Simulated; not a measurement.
## ThAs (rocksalt structure)

Method: PBE with spin–orbit coupling; two-component spinors; PAW, 420 eV, Γ-centred 10×10×10 mesh, 0.05 eV Gaussian smearing. The datasets are the program's generated set soft_2.

```
Th As
1.0
     0.00000    3.00334    3.00334
     3.00334    0.00000    3.00334
     3.00334    3.00334    0.00000
Th As
1 1
Cartesian
  3.0033 3.0033 3.0033
  0.0000 0.0000 0.0000
```

The start was a prototype's sites filled with these elements; the Crystallography Open Database holds the compound in this structure.

The cell has space group Fm-3m (read at 0.01 Å). In it the stress is 0.00, 0.00, 0.00, 0.00, 0.00, 0.00 GPa and the largest force component 0.000 eV/Å. Each change below starts from this cell, without further relaxation. Stress is in GPa, positive in compression, in the order xx, yy, zz, yz, xz, xy; energies are counted from the cell above and are free energies with the smearing's entropy, which match forces and stress in a metal.

**Question.** What happens when atom 1 (Th) is moved by 0.02 Å along y?

**Answer.** The energy changes by 1.5 meV per cell, and the force on it along the shift is -0.149 eV/Å (−F/u = 7.47 eV/Å²). Stress: 0.00, 0.04, 0.00, 0.00, 0.00, 0.00.
```tsv
atom	Fx (eV/Å)	Fy	Fz
Th1	0.000	-0.149	0.000
As2	0.000	0.149	0.000
```
In a harmonic crystal the energy would rise by −½F·u = ½ × 7.47 × 0.02² eV = 1.5 meV, which matches.

**Question.** A single strain component, atoms carried along, gave the stress -2.24, -0.30, -0.30, 0.00, 0.00, 0.00. Which component, and about how large?

**Answer.** An engineering strain of 1 % in xx; the energy changes by 3.9 meV per cell.

Timing: 3 timed runs behind this (inputs of 2 atoms) took 13 to 32 s of wall time each, on 4 threads of Arm Neoverse V1. Launch command: `dft run input.yaml --threads 4 --pin off --max-ram 8192MiB --backend cpu --events-out ev --progress --plain --runs-dir out`. The hosts were shared with other jobs. The program was a development build.
